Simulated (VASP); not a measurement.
MgSe in VASP 6.6.1, single-point calculation

INCAR

```
EDIFF = 1E-7
LWAVE = .FALSE.
ISIF = 2
GGA = PE
SIGMA = 0.02
LCHARG = .FALSE.
LREAL = .FALSE.
PREC = Accurate
ENCUT = 520
IBRION = -1
NBANDS = 11
NELECT = 8.02
NELM = 120
NSW = 0
LASPH = .TRUE.
ISMEAR = -1
```

KPOINTS

```
KPOINTS created by Atomic Simulation Environment
0
Gamma
8 8 8
0 0 0
```

POSCAR

```
Mg Se
 1.0000000000000000
     0.0000000000000000    2.9140706564999999    2.9140706564999999
     2.9140706564999999    0.0000000000000000    2.9140706564999999
     2.9140706564999999    2.9140706564999999    0.0000000000000000
 Mg  Se
   1   1
Cartesian
  0.0000000000000000  0.0000000000000000  0.0000000000000000
  1.4570353282499999  1.4570353282499999  1.4570353282499999
```

The recommended PBE PAW datasets give the neutral cell 8 valence electrons.

Command

```
mpirun -np 1 vasp_std
```

OSZICAR

```
N       E                     dE             d eps       ncg     rms          rms(c)
DAV:   1     0.255572472749E+02    0.25557E+02   -0.33418E+03   654   0.569E+02
DAV:   2    -0.584931485341E+01   -0.31407E+02   -0.29644E+02   738   0.950E+01
DAV:   3    -0.771278064024E+01   -0.18635E+01   -0.18606E+01   806   0.259E+01
DAV:   4    -0.772435209981E+01   -0.11571E-01   -0.11571E-01   736   0.239E+00
DAV:   5    -0.772444422102E+01   -0.92121E-04   -0.92121E-04   794   0.211E-01    0.312E+00
DAV:   6    -0.740734439401E+01    0.31710E+00   -0.64051E-01   680   0.290E+00    0.191E+00
DAV:   7    -0.737183318077E+01    0.35511E-01   -0.24525E-01   734   0.193E+00    0.106E+00
DAV:   8    -0.737638316388E+01   -0.45500E-02   -0.11028E-02   710   0.589E-01    0.364E-01
DAV:   9    -0.737625340698E+01    0.12976E-03   -0.29636E-04   731   0.903E-02    0.172E-01
DAV:  10    -0.737635152026E+01   -0.98113E-04   -0.28085E-04   695   0.759E-02    0.284E-02
DAV:  11    -0.737635373447E+01   -0.22142E-05   -0.39363E-05   746   0.242E-02    0.212E-02
DAV:  12    -0.737635519110E+01   -0.14566E-05   -0.38723E-06   740   0.887E-03    0.164E-03
DAV:  13    -0.737635524947E+01   -0.58377E-07   -0.12244E-07   768   0.172E-03
   1 F= -.73763552E+01 E0= -.73762278E+01  d E =-.254957E-03
```

From OUTCAR

```
k-points           NKPTS =     29   k-points in BZ     NKDIM =     29   number of bands    NBANDS=     11

   NELECT =       8.0200    total number of electrons

   dimension x,y,z NGX =    32 NGY =   32 NGZ =   32
   dimension x,y,z NGXF=    64 NGYF=   64 NGZF=   64

  energy-cutoff  :      520.00
  volume of cell :       49.49
      direct lattice vectors                 reciprocal lattice vectors
     0.000000000  2.914070656  2.914070656    -0.171581289  0.171581289  0.171581289
     2.914070656  0.000000000  2.914070656     0.171581289 -0.171581289  0.171581289
     2.914070656  2.914070656  0.000000000     0.171581289  0.171581289 -0.171581289

 k-points in reciprocal lattice and weights: KPOINTS created by Atomic Simulation Env
   0.00000000  0.00000000  0.00000000       0.002
   0.12500000  0.00000000  0.00000000       0.016
   0.25000000  0.00000000  0.00000000       0.016
   0.37500000  0.00000000  0.00000000       0.016
   0.50000000  0.00000000  0.00000000       0.008
   0.12500000  0.12500000  0.00000000       0.012
   0.25000000  0.12500000  0.00000000       0.047
   0.37500000  0.12500000  0.00000000       0.047
   ...

 E-fermi :   4.6365

 k-point     1 :       0.0000    0.0000    0.0000
  band No.  band energies     occupation
      1     -10.7797      2.00000
      2       1.0245      2.00000
      3       1.0245      2.00000
      4       1.0245      2.00000
      5       3.9178      2.00000
      6       8.2896      0.00000
      7       8.2896      0.00000
      8       8.2896      0.00000
      9      11.4599      0.00000
     10      11.4599      0.00000
     11      13.0984      0.00000

 k-point     2 :       0.1250    0.0000    0.0000
  band No.  band energies     occupation
      1     -10.6969      2.00000
      2       0.2146      2.00000
      3       0.9601      2.00000
      4       0.9601      2.00000
      5       4.6729      0.27930
      6       8.1423      0.00000
      7       8.4749      0.00000
      8       8.4749      0.00000
      9      10.8949      0.00000
     10      10.8949      0.00000
     11      12.9389      0.00000

 k-point     3 :       0.2500    0.0000    0.0000
  band No.  band energies     occupation
      1     -10.4831      2.00000
      2      -1.0658      2.00000
      3       0.8162      2.00000
      4       0.8162      2.00000
      5       5.4497      0.00000
      6       8.4341      0.00000
      7       8.5375      0.00000
      8       8.5375      0.00000
      9      10.9003      0.00000
     10      10.9003      0.00000
     11      12.1135      0.00000

 k-point     4 :       0.3750    0.0000    0.0000
  band No.  band energies     occupation
      1     -10.2450      2.00000
      2      -2.0386      2.00000
      3       0.6860      2.00000
      4       0.6860      2.00000
      5       5.4998      0.00000
      6       8.2004      0.00000
      7       8.2004      0.00000
      8       9.2005      0.00000
      9      12.2183      0.00000
     10      12.2283      0.00000
     11      12.2283      0.00000

 k-point     5 :       0.5000    0.0000    0.0000
  band No.  band energies     occupation
      1     -10.1375      2.00000
      2      -2.4018      2.00000
      3       0.6355      2.00000
      4       0.6355      2.00000
      5       5.4413      0.00000
      6       8.0348      0.00000
      7       8.0348      0.00000
      8       9.4087      0.00000
      9      13.0280      0.00000
     10      14.0747      0.00000
     11      14.0747      0.00000

 ...

  Total        1.5412568      1.5412568      1.5412568     -0.0000000     -0.0000000     -0.0000000
  in kB       49.8948074     49.8948074     49.8948074     -0.0000000     -0.0000000     -0.0000000
  external PRESSURE =      49.8948074 kB  Pullay stress =       0.0000000 kB

 POSITION                                       TOTAL-FORCE (eV/Angst)
 -----------------------------------------------------------------------------------
      0.00000      0.00000      0.00000         0.000000     -0.000000     -0.000000
      1.45704      1.45704      1.45704        -0.000000      0.000000      0.000000
 -----------------------------------------------------------------------------------
    total drift:                               -0.000000     -0.000000     -0.000000

  FREE ENERGIE OF THE ION-ELECTRON SYSTEM (eV)
  ---------------------------------------------------
  free  energy   TOTEN  =        -7.3763552495 eV

  energy  without entropy=       -7.3761002928  energy(sigma->0) =       -7.37622777
```

It converged. Results: pressure 5.0 GPa.

The cell is charged and sits in a uniform background.

On sound settings PBE gives a gap of 2.91 eV on its mesh and a pressure of 4.5 GPa for the intended cell.

The run took about 10 s on one core of a shared host (Intel Xeon Platinum 8488C) and held 0.16 GiB at most.
